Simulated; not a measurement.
## BaS: rattling a relaxed structure

The cell was reached from a generator's guess, though it ends in a space group that the part of the Crystallography Open Database at hand lists for this formula.

Theory: DFT PBE, scalar-relativistic, plane waves, PAW. Plane waves to 420 eV, a k mesh through Γ of 8×8×8 on the computed 2-atom cell and Gaussian smearing (0.02 eV); no spin polarisation.

The cell below (2 atoms, space group Fm-3m (No. 225)) is relaxed within its symmetry.

```cif
data_structure
_symmetry_space_group_name_H-M 'P 1'
_symmetry_Int_Tables_number 1
_cell_length_a 4.5462
_cell_length_b 4.5462
_cell_length_c 4.5462
_cell_angle_alpha 60.000
_cell_angle_beta 60.000
_cell_angle_gamma 60.000
_cell_volume 66.44
loop_
_atom_site_label
_atom_site_type_symbol
_atom_site_fract_x
_atom_site_fract_y
_atom_site_fract_z
_atom_site_occupancy
Ba1 Ba 0.00000 0.00000 0.00000 1
S1 S 0.50000 0.50000 0.50000 1
```

For the test a repeat of it with 4 atoms (edges 4.55, 4.55, 7.87 Å) was strained at random (σ = 1.5 % a component), the atoms were moved at random (σ = 0.05 Å), and all was relaxed again on a coarse 4×4×4 mesh (in the run’s order of axes) with 0.10 eV smearing, with no symmetry imposed.

Question: Is the structure stable against such a distortion?

Answer: It returns, within 1 meV/atom of the unmoved cell on that mesh and with the same symmetry when read at 0.1 Å (C2 at 0.01 Å, so small strains and shifts remain). So it is stable against the distortions that fit this cell and that this random move excites. Modes that don't fit the cell aren't tested.

Wall-clock times, where recorded: PBE single point (4 atoms), 1.7 s; PBE cell relaxation (2 runs, 2 to 4 atoms), 4.2 to 29 s each. They ran on one thread of Intel Xeon 6975P-C (Granite Rapids). Launch command: `dft run input.yaml --threads 1 --pin off --max-ram 2560MiB --backend cpu --events-out ev --progress --plain --runs-dir out`. This isn't a like-for-like benchmark. The hosts were shared with other jobs. The program was a development build.
